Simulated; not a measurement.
**Cohesive energies along the 3d metals**

Method: DFT, BLYP, plane waves (420 eV) with PAW, scalar-relativistic. (PAW data from PBE, frozen cores regenerated.)

The free atom is spin-polarised, without symmetry, in a box of 14 × 14.4 × 14.8 Å, in the lowest state that the tried spin starts reached (hybrids start from one state alone); no zero-point energy, no spin-orbit coupling, no dispersion.

Rank by cohesive energy per atom, weakest first.
A. zinc (hcp)
B. manganese (alpha-Mn (A12))
C. chromium (bcc)
D. copper (fcc)
E. iron (bcc)
F. scandium (hcp)
G. nickel (fcc)
H. cobalt (hcp)

A (0.35 eV), D (2.82 eV), B (2.98 eV), F (3.23 eV), C (3.57 eV), G (3.89 eV), E (3.99 eV), H (4.10 eV).

Real chromium orders in an incommensurate spin-density wave, which this two-atom cell only mimics.

Run times: 16 timed runs behind this took 1.2 s to 3.7 min of wall time each (median 23 s), on 1 to 8 threads of Arm Neoverse V1 or Arm Neoverse V2 (where recorded). Some hosts were shared, and the program was a development build.
